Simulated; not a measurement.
# TiAl (Pm-3m): a soft mode frozen in

Aim: this structure of TiAl (Pm-3m) is to be tested for unstable modes, and one is followed downhill.

Main program and level: unnamed code; DFT LDA, scalar-relativistic, plane waves, PAW.

The database entry behind the starting cell lists a temperature of 1381 K, so it need not match the best structure at ambient conditions.

## Step 1: The structure

Symmetry: Pm-3m, No. 221, cubic system. Conventional cell: a = 3.124 Å, b = 3.124 Å, c = 3.124 Å, α = 90.00°, β = 90.00°, γ = 90.00°. Ti has 8 Al at 2.71 Å nearest. Al has 8 Ti at 2.71 Å nearest. Farther neighbours are not listed.

## Step 2: Phonons on a q mesh

The cell comes from relaxations at this level that are not shown. Stability and thermal properties need the whole zone. Linear response on a 4×4×4 q mesh gives force constants as far as a supercell of that size would.

File input.yaml:

```yaml
crystal:
  lattice:
    - [3.1242198621, 0.0, 0.0]
    - [0.0, 3.1242198621, 0.0]
    - [0.0, 0.0, 3.1242198621]
  atoms:
    - { symbol: Ti, position: [0.5, 0.5, 0.5] }
    - { symbol: Al, position: [0.0, 0.0, 0.0] }
kpoints:
  mp_grid: { grid: [16, 16, 16] }
hamiltonian:
  xc: lda
scf:
  occupations: { method: methfessel_paxton, width: 0.2 }
output:
  eigenvalues: true
phonons:
  method: dfpt
  qmesh: [4, 4, 4]
  temperatures: { t_max: 1000, t_step: 50 }
  qpath:
    path:
      - [[0.0, 0.0, 0.0], [0.0, 0.5, 0.0], [0.5, 0.5, 0.0], [0.0, 0.0, 0.0], [0.5, 0.5, 0.5], [0.0, 0.5, 0.0]]
      - [[0.5, 0.5, 0.5], [0.5, 0.5, 0.0]]
    npoints: 10
```

Run with:

```sh
$ dft run input.yaml --threads 4 --pin off --max-ram 7168MiB --backend cpu --events-out ev --progress --plain --runs-dir out
```

Numbers of over 12 decimals in the logs are rounded to 6 here.

The program printed:

```text
Engine: dft, aarch64-unknown-linux-gnu
Pseudopotentials: kind: paw
Pseudopotential: Ti, paw, valence charge 12, recommended cutoff 420 eV (normal), Ti.paw
Pseudopotential: Al, paw, valence charge 3, recommended cutoff 420 eV (normal), Al.paw
Functional definition: SPW92
  exchange = slater_x
  correlation = pw_c
Crystal: 2 atoms, lattice volume = 30.495 Å³
Basis set: ecut = 420 eV, 619 PW (Γ), exchange–correlation on 48×48×48 points (8 copies of the dense FFT grid, shifted against one another)
Bands: 12, of which v1, the nominal top of the filled ones, is band 8 counted from 1 (7 counted from 0)
Symmetry: 48 space group operations
k-points: 165 of 4096
Non-local potential: Ti, projectors of the file, l = 0: 3, l = 1: 2, l = 2: 3, l = 3: 1
Non-local potential: Al, projectors of the file, l = 0: 2, l = 1: 2, l = 2: 1
PAW form: soft (Blöchl's): semilocal exchange-correlation on the pseudo side does not see the compensation charge
PAW frozen core: Ti, regenerated for the run's functional, and the local potential with it (the file was generated under x = pbe(κ = 0.804, μ = 0.219515), c = pbe(β = 0.066725))
PAW frozen core: Al, regenerated for the run's functional, and the local potential with it (the file was generated under x = pbe(κ = 0.804, μ = 0.219515), c = pbe(β = 0.066725))
PAW one-centre angular grid: Ti, 590 points (default); XC on 64 Gauss nodes
PAW one-centre angular grid: Al, 110 points (default); XC on 64 Gauss nodes
Initial density: superposition of atomic densities (neutral atoms: chi_scale 0, normalization atom), corrected by the library's trained network
Initial wavefunctions: pseudopotential atomic-orbital guess
Functional: x = slater, c = lda
SCF iter   1: F=—  HF=-2963.745154 eV  |F-HF|=—  |Δ(HF+E_count)|=         —  Δρ=8.54e-3  dr2=3.36e-2  ethr=1.77e-3  ⟨swp⟩=5.0  Hψ=10186  notcnv=0
preconditioner: auto → none  [metal: Δε(μ)=0.009 eV  Ē_g=5.461 eV  σ=0.200 eV  W_gap=0.04  n_scr=6 (ndim 8)  ℏωp=17.8 eV  f_vac=0.000  D(μ)=2.51/eV (n_scr^D=26)  sad-step TF]
SCF iter   2: F=—  HF=-2963.741270 eV  |F-HF|=—  |Δ(HF+E_count)|=   3.88e-3  S|Δr|=    0.00e0  Δρ=5.92e-3  dr2=1.77e-2  ethr=2.24e-4  ⟨swp⟩=1.0  Hψ=3300  notcnv=0
SCF iter   3: F=—  HF=-2963.737111 eV  |F-HF|=—  |Δ(HF+E_count)|=   4.16e-3  S|Δr|=    0.00e0  Δρ=5.34e-4  dr2=2.65e-5  ethr=1.18e-4  ⟨swp⟩=2.0  Hψ=2302  notcnv=0
SCF iter   4: F=—  HF=-2963.737129 eV  |F-HF|=—  |Δ(HF+E_count)|=   1.74e-5  S|Δr|=    0.00e0  Δρ=5.48e-5  dr2=7.93e-7  ethr=1.77e-7  ⟨swp⟩=2.4  Hψ=2932  notcnv=0
SCF iter   5: F=—  HF=-2963.737127 eV  |F-HF|=—  |Δ(HF+E_count)|=   1.85e-6  S|Δr|=    0.00e0  Δρ=1.33e-5  dr2=4.66e-8  ethr=5.28e-9  ⟨swp⟩=2.5  Hψ=3227  notcnv=0
SCF iter   6: F=—  HF=-2963.737127 eV  |F-HF|=—  |Δ(HF+E_count)|=   1.54e-8  S|Δr|=    0.00e0  Δρ=1.06e-6  dr2=6.30e-10  ethr=3.11e-10  ⟨swp⟩=2.3  Hψ=3157  notcnv=0
SCF iter   7: F=—  HF=-2963.737127 eV  |F-HF|=—  |Δ(HF+E_count)|=  2.01e-10  S|Δr|=    0.00e0  Δρ=1.51e-7  dr2=1.04e-11  ethr=4.20e-12  ⟨swp⟩=2.1  Hψ=2509  notcnv=0
SCF iter   8: F=-2963.737127 eV  HF=-2963.737127 eV  |F-HF|=1.82e-12  |Δ(HF+E_count)|=  1.82e-12  S|Δr|=    0.00e0  Δρ=1.26e-8  dr2=7.71e-14  ethr=1.00e-12  ⟨swp⟩=4.6  Hψ=6135  notcnv=0
the search or the solves at the SCF's close seem to have found levels that the self-consistency loop had missed (the run counts 1). By its estimate they hold under 1e-12 electrons; where the run keeps them, the occupations were computed again with them
SCF 1 converged in 8 iterations: F = -2963.737127 eV  dr2 = 7.71e-14
  greatest PAW one-centre occupation: 0.999 electrons in one spin orbital (limit 2), on the Ti atom at site 0 (counted from 0), in its partial waves of l = 0
phonons: the bands overlap, so this run is a metal and interpolates without the dipole-dipole term. If the crystal is really an insulator or semiconductor, its LO-TO splitting is missing
NSCF: frozen V_eff on 165 k-points
NSCF: frozen V_eff on 405 k-points
DFPT response loops at q = (0, 0, 0) (fractional): preconditioner auto → Kerker (q_TF=auto, 2.424 Å⁻¹) (partly filled bands, converged f_vac=0.000); β = 1.00, the filter's whole step (`scf.mixing.beta` (0.50) is not read by the response loops under this deck's `scf.mixing.preconditioner`; to damp them name `kerker` or `kerker_dos`, under which they read `scf.mixing.beta`, and type it under 1.00, their step now; both keys bind the ground state too); Broyden in place of MSR1
NSCF: frozen V_eff on 2592 k-points
DFPT response loops at q = (0, 0, 0.25) (fractional): mixed as the last ones told, above
NSCF: frozen V_eff on 1458 k-points
DFPT response loops at q = (0, 0, -0.5) (fractional): mixed as the last ones told, above
NSCF: frozen V_eff on 4608 k-points
DFPT response loops at q = (0, 0.25, 0.25) (fractional): mixed as the last ones told, above
NSCF: frozen V_eff on 2592 k-points
DFPT response loops at q = (0, 0.25, -0.5) (fractional): mixed as the last ones told, above
NSCF: frozen V_eff on 1458 k-points
DFPT response loops at q = (0, -0.5, -0.5) (fractional): mixed as the last ones told, above
NSCF: frozen V_eff on 4352 k-points
DFPT response loops at q = (0.25, 0.25, 0.25) (fractional): mixed as the last ones told, above
NSCF: frozen V_eff on 4608 k-points
DFPT response loops at q = (0.25, 0.25, -0.5) (fractional): mixed as the last ones told, above
NSCF: frozen V_eff on 2592 k-points
DFPT response loops at q = (0.25, -0.5, -0.5) (fractional): mixed as the last ones told, above
NSCF: frozen V_eff on 810 k-points
DFPT response loops at q = (-0.5, -0.5, -0.5) (fractional): mixed as the last ones told, above
SCF converged after 8 iterations
Stability not checked: this state was not tested for a lower state beside it, because cold or Methfessel-Paxton smearing, or corrected tetrahedra, fill the levels in a way that the test cannot read (fill_not_monotonic; see scf.lower_state_search)
Free energy (F): -2963.737127 eV
Harris-Foulkes:  -2963.737127 eV  (|F-HF|=1.82e-12)
Internal energy: -2963.734004 eV  (E = F + TS)
E sigma→0 (E₀):  -2963.736346 eV
Entropy (-TS):   -0.003122 eV (-1.561 meV/atom)
Fermi energy:    11.874417 eV
--- Per-component energies (eV) ---
  E_band       = -152.902420
  E_kinetic    = 298.568270
  E_local      = -999.562513  (includes V_loc(G=0)·N_el)
  E_nonlocal   = 24.134954
  E_hartree    = 426.655434
  E_xc         = -137.244378
  E_vxc        = -152.529179  (∫ρ·V_xc dr)
  E_paw        = -1443.199509  (= ΣΔE_a)
  E_vpaw       = -176.824910  (= ΣTr[D̂ρ^β])
  E_aug_tail   = 0.000099  (compensation charges beyond the density's cutoff)
  E_ewald      = -1133.468028
  E_core_change = 0.381667  (= ΣΔE_core)
  E_smearing   = -0.003122  (= −TS)
  E_closure    = 0.000000  (closes the sum)
  Σ components = -2963.737127   (vs F -2963.737127, Δ=0.00e0)
--- Band table (eV; the first three rows and the last of 165) ---
  k-point 0: bands = [... 4 lower, 2.4397, 10.3302, 10.3302, 13.7448, 13.7448, 13.7448, 16.5422, 16.5422]
  k-point 1: bands = [... 4 lower, 2.5050, 10.3038, 10.3600, 13.6278, 13.6278, 13.7531, 16.2658, 16.7047]
  k-point 2: bands = [... 4 lower, 2.6995, 10.1963, 10.4468, 13.3439, 13.3439, 13.7768, 15.6783, 17.1271]
  k-point 164: bands = [... 4 lower, 8.6310, 8.6310, 8.6310, 12.7342, 14.8850, 14.8850, 15.0034, 15.0034]
--- Phonons (Γ-DFPT): 2 representative perturbations + reference (Σ response iterations 6) ---
  ASR residual: 4.707e-6 → 0.000e0 eV/Å²; symmetrization residual: 4.220e-7 eV/Å²
  ASR residual per site (eV/Å²): 4.71e-6 3.95e-7
  Γ frequencies (cm⁻¹): 0.00 0.00 0.00 327.68 327.68 327.68
--- Phonons (arbitrary-q DFPT): 10 irreducible q on the 4×4×4 mesh ---
  q = [0.0000, 0.0000, 0.0000] (star 1, of the zone-centre solve; hermiticity 1.24e-7, symmetrization 2.69e-13): -0.00 -0.00 0.00 327.68 327.68 327.68
  q = [0.0000, 0.0000, 0.2500] (star 6, 4 solved perturbations in 4032 linear systems a pass and spin channel, the states on 1296 of 4096 k-point pairs; hermiticity 1.93e-7, symmetrization 6.32e-13): 113.09 113.09 129.64 310.20 310.20 310.26
  q = [0.0000, 0.0000, -0.5000] (star 3, 4 solved perturbations in 2268 linear systems a pass and spin channel, the states on 729 of 4096 k-point pairs; hermiticity 3.77e-14, symmetrization 5.90e-13): 209.06 209.06 216.61 265.46 268.49 268.49
  q = [0.0000, 0.2500, 0.2500] (star 12, 4 solved perturbations in 7056 linear systems a pass and spin channel, the states on 2304 of 4096 k-point pairs; hermiticity 3.97e-7, symmetrization 1.43e-14): -77.91 151.05 217.13 272.79 302.25 347.34
  q = [0.0000, 0.2500, -0.5000] (star 12, 6 solved perturbations on 1296 of 4096 k-point pairs; hermiticity 2.17e-7, symmetrization 8.16e-15): 69.52 108.54 211.79 276.46 329.04 331.79
  q = [0.0000, -0.5000, -0.5000] (star 3, 4 solved perturbations in 2268 linear systems a pass and spin channel, the states on 729 of 4096 k-point pairs; hermiticity 4.61e-7, symmetrization 3.90e-14): -126.94 -126.94 215.58 288.64 350.10 350.10
  q = [0.2500, 0.2500, 0.2500] (star 8, 2 solved perturbations on 2176 of 4096 k-point pairs; hermiticity 1.29e-7, symmetrization 6.13e-13): 105.27 105.27 187.67 305.12 321.27 321.27
  q = [0.2500, 0.2500, -0.5000] (star 12, 4 solved perturbations in 7056 linear systems a pass and spin channel, the states on 2304 of 4096 k-point pairs; hermiticity 2.92e-7, symmetrization 6.75e-13): 109.63 112.85 215.14 268.06 327.05 336.02
  q = [0.2500, -0.5000, -0.5000] (star 6, 4 solved perturbations in 4032 linear systems a pass and spin channel, the states on 1296 of 4096 k-point pairs; hermiticity 1.57e-8, symmetrization 2.55e-13): 61.78 61.78 225.08 266.35 320.99 320.99
  q = [-0.5000, -0.5000, -0.5000] (star 1, 2 solved perturbations on 405 of 4096 k-point pairs; hermiticity 1.12e-13, symmetrization 2.94e-12): 195.44 195.44 195.44 244.64 244.64 244.64
  sum rule: each row above includes the acoustic sum rule's correction from the zone centre's row sums; it moved no ω² by more than (0.16 cm⁻¹)²
  mesh force constants: q→R imaginary residual 4.30e-18; ASR residual 4.707e-6 → 0.000e0 eV/Å²; symmetrization residual 3.553e-15 eV/Å²
  interpolated dispersion: 62 rows × 6 modes
  density of states and harmonic sums: on the 20×20×20 q-mesh, interpolated from the force constants of a 4×4×4 supercell (no non-analytic term)
  largest difference from the sums on the solved wave vectors: F 1.14e-2 eV, S 2.19e-5 and C_V 1.05e-5 eV/K
  zero-point energy: 0.080692 eV/cell   skipped modes (ω ≤ 0): 135, of them read as no rigid motion or as one in doubt: 132 (4.498e-1 modes/cell left out, lowest -126.94 cm⁻¹)   left out of the sums: 7.50e-2 of the cell's modes: C_V's classical limit lies that fraction below 3 k_B per atom; for a crystal, a wire or a layer, F and S can be off by more, and a phonons.interpolated_qmesh denser along its periods is the remedy for the sampling
```

The job ended after 4.7 min (4 threads of Arm Neoverse V2, shared host; peak memory 2.2 GiB).

This step gave:

```yaml
volume_per_atom: 15.25 Å³
gap_on_the_k_mesh: 0 eV
sum_rule_residual_before_enforcement: 4.71e-6 eV/Å²
lowest_frequency_on_the_path: -126.9 cm⁻¹
point_group: m-3m
highest_frequency_on_the_path_or_at_a_solved_wavevector: 352.6 cm⁻¹
highest_optical_mode_at_the_zone_centre_no_lo_to_term: 327.7 cm⁻¹
lowest_optical_zone_centre_mode: 327.7 cm⁻¹
lowest_mode_on_the_q_mesh_acoustic_modes_at_gamma_apart: -126.9 cm⁻¹
```

Frequencies (cm⁻¹) solved at each irreducible wavevector; negative means imaginary. Frequencies by wavevector, by row:

```
q in reciprocal lattice units  star  mode 1  mode 2  mode 3  mode 4  mode 5  mode 6
                        0 0 0     1       0       0       0   327.7   327.7   327.7
                     0 0 0.25     6   113.1   113.1   129.6   310.2   310.2   310.3
                     0 0 -0.5     3   209.1   209.1   216.6   265.5   268.5   268.5
                  0 0.25 0.25    12   -77.9   151.1   217.1   272.8   302.2   347.3
                  0 0.25 -0.5    12    69.5   108.5   211.8   276.5     329   331.8
                  0 -0.5 -0.5     3  -126.9  -126.9   215.6   288.6   350.1   350.1
               0.25 0.25 0.25     8   105.3   105.3   187.7   305.1   321.3   321.3
               0.25 0.25 -0.5    12   109.6   112.8   215.1   268.1   327.1     336
               0.25 -0.5 -0.5     6    61.8    61.8   225.1   266.4     321     321
               -0.5 -0.5 -0.5     1   195.4   195.4   195.4   244.6   244.6   244.6
```

Interpolated from a 4×4×4 q mesh. Phonon branches along the path, in cm⁻¹:

```
    point  branch 1  branch 2  branch 3  branch 4  branch 5  branch 6
        Γ         0         0         0       328       328       328
  halfway       113       113       130       310       310       310
        X       209       209       217       266       268       268
  halfway        70       108       212       276       329       332
        M      -127      -127       216       289       350       350
  halfway       -78       151       217       273       302       347
        Γ         0         0         0       328       328       328
  halfway       105       105       188       305       321       321
        R       195       195       195       245       245       245
  halfway       110       113       215       268       327       336
        X       209       209       217       266       268       268
jump to R       195       195       195       245       245       245
  halfway        62        62       225       266       321       321
        M      -127      -127       216       289       350       350
```

The phonon branches as a text plot (rows in cm⁻¹):

```
    343 |           ************                    **        ***
    323 |***       *      *    *************       ****      *
    303 |   ***   *        *****    *   *****     *    *    *
    283 |     ** * ********  **      ***    *    *      *  *  ***
    263 |      ****                          *  * ************
    243 |                                     ****        *
    223 |       *   *****    *         *           **    * ******
    203 |      *****     **   *      **       *****  ******
    183 |     *            **           *   **  *      ** *
    163 |    **   *            *           * *         *
    143 |    *    **         *      *    **      *    *    *
    123 |   *      *      *   *            **     ** **
    103 |                       *       *          **       *
     83 |  *                   *
     63 | **        *           ** *   *                     *
     43 | *                          **
     23 |*                       *
      3 |                         * *
    -17 |                        * *
    -37 |           *    *      *
    -57 |            *         *
    -77 |                    **
    -97 |            **   ***                                 *
   -117 |             ****                                     **
         Γ      X      M          Γ            R        X|R     M
```

Symmetry leaves 10 wavevectors to solve. The lowest mode among them, the acoustic zeros apart, lies at q = (0, -0.5, -0.5) and is imaginary, 126.9i cm⁻¹, so the energy falls along it.

## Step 3: The mode frozen in, largest atomic shift 0 Å

The mode followed lies at q = (0, -0.5, -0.5) with frequency 126.9i cm⁻¹ and is 2-fold degenerate, the softest among the wavevectors solved. At small amplitude the distorted cell has space group no. 51 by a symmetry search on the positions. The undistorted cell that holds it gives the zero of energy on the same k mesh.

System of this step: TiAl. It takes space group Pm-3m (No. 221, cubic). The conventional cell has a = 3.124 Å, b = 3.124 Å, c = 3.124 Å, α = 90.00°, β = 90.00°, γ = 90.00°. Nearest to Ti lie 8 Al at 2.71 Å. Nearest to Al lie 8 Ti at 2.71 Å. Farther neighbours are not listed.

File input.yaml:

```yaml
crystal:
  lattice:
    - [-3.1242198621, 0.0, 0.0]
    - [0.0, -3.1242198621, -3.1242198621]
    - [0.0, -3.1242198621, 3.1242198621]
  atoms:
    - { symbol: Ti, position: [0.5, 0.0, 0.5] }
    - { symbol: Ti, position: [0.5, 0.5, 0.0] }
    - { symbol: Al, position: [1.0, 1.0, 0.0] }
    - { symbol: Al, position: [1.0, 0.5, 0.5] }
kpoints:
  mp_grid: { grid: [14, 10, 10] }
hamiltonian:
  xc: lda
scf:
  occupations: { method: methfessel_paxton, width: 0.2 }
output:
  forces: true
  stress: true
  eigenvalues: true
```

The program printed:

```text
[...]
Crystal: 4 atoms, lattice volume = 60.989 Å³
Basis set: ecut = 420 eV, 1195 PW (Γ)
Bands: 19, of which v1, the nominal top of the filled ones, is band 15 counted from 1 (14 counted from 0)
Symmetry: 32 space group operations
[...]
k-points: 168 of 1400
[...]
--- Band table (eV; the first three rows and the last of 168) ---
  k-point 0: bands = [... 11 lower, 9.8447, 10.3304, 10.3310, 10.3646, 12.5650, 12.5650, 13.7456, 13.7456]
  k-point 1: bands = [... 11 lower, 9.8562, 10.3178, 10.3501, 10.8231, 12.5613, 12.5919, 13.5898, 13.6374]
  k-point 2: bands = [... 11 lower, 9.8896, 10.2800, 10.3912, 11.3365, 12.5569, 12.6704, 13.1665, 13.3906]
  k-point 167: bands = [... 11 lower, 9.8443, 9.8452, 9.8452, 10.3656, 10.3656, 12.5649, 12.5649, 12.5655]
[key lines of the parts left out:]
SCF converged after 6 iterations
Free energy (F): -5927.476264 eV
Fermi energy:    11.876013 eV
P = ⅓ Tr σ = -0.0220 GPa (-0.220 kbar)
```

Run time: 2.3 s. Hardware: 4 threads; peak memory 0.43 GiB.

Numbers from this step:

| Quantity | Value |
| --- | --- |
| pressure | -0.02203 GPa |
| energy from the undistorted cell | 0 meV/atom |

The run ends at a pressure of -0.02 GPa.

## Step 4: The mode frozen in, largest atomic shift 0.22 Å

The atoms are moved along the unstable eigenvector, the largest shift by 0.22 Å, with the cell fixed.

input.yaml, the sections that differ from step 3:

```yaml
crystal:
  lattice:
    - [-3.1242198621, 0.0, 0.0]
    - [0.0, -3.1242198621, -3.1242198621]
    - [0.0, -3.1242198621, 3.1242198621]
  atoms:
    - { symbol: Ti, position: [0.5, -0.0497844009, 0.5] }
    - { symbol: Ti, position: [0.5, 0.5497844009, 0.0] }
    - { symbol: Al, position: [1.0, 1.0497927479, 0.0] }
    - { symbol: Al, position: [1.0, 0.4502072521, 0.5] }
# kpoints, hamiltonian, scf, output: as in step 3
```

The program printed:

```text
[...]
Crystal: 4 atoms, lattice volume = 60.989 Å³
Basis set: ecut = 420 eV, 1195 PW (Γ)
Bands: 19, of which v1, the nominal top of the filled ones, is band 15 counted from 1 (14 counted from 0)
Symmetry: 8 space group operations
[...]
k-points: 288 of 1400
[...]
--- Band table (eV; the first three rows and the last of 288) ---
  k-point 0: bands = [... 11 lower, 9.7094, 10.4099, 10.4511, 10.6891, 12.5166, 12.6104, 13.6163, 13.9130]
  k-point 1: bands = [... 11 lower, 9.7283, 10.4280, 10.4787, 10.9702, 12.5079, 12.6268, 13.6050, 13.6329]
  k-point 2: bands = [... 11 lower, 9.7787, 10.4277, 10.5484, 11.4033, 12.4911, 12.6678, 13.0882, 13.5623]
  k-point 287: bands = [... 11 lower, 9.5146, 9.7045, 9.7045, 10.7692, 10.7692, 12.5675, 12.5675, 12.9055]
[key lines of the parts left out:]
SCF converged after 6 iterations
Free energy (F): -5927.560912 eV
Fermi energy:    11.686654 eV
P = ⅓ Tr σ = 0.8594 GPa (8.594 kbar)
```

The job ended after 5 s (4 threads; peak memory 0.54 GiB).

This step gave:

```yaml
pressure: 0.8594 GPa
energy_from_the_undistorted_cell: -20.46 meV/atom
```

The energy, extrapolated to zero smearing, is -20.46 meV/atom against the undistorted cell.

The run ends at a pressure of 0.86 GPa, with forces up to 0.23 eV/Å.

(Continued in part 2 of 2.)

[Logs are printed without paths, hosts, clocks, repeated set-up lines and the standing remarks that a program may print on its own settings, such as how far it seeks lower states.]

[Hosts, paths, dates, database ids (printed as entryN), source tags and the programs' standing remarks are cut or masked in the printed files.]
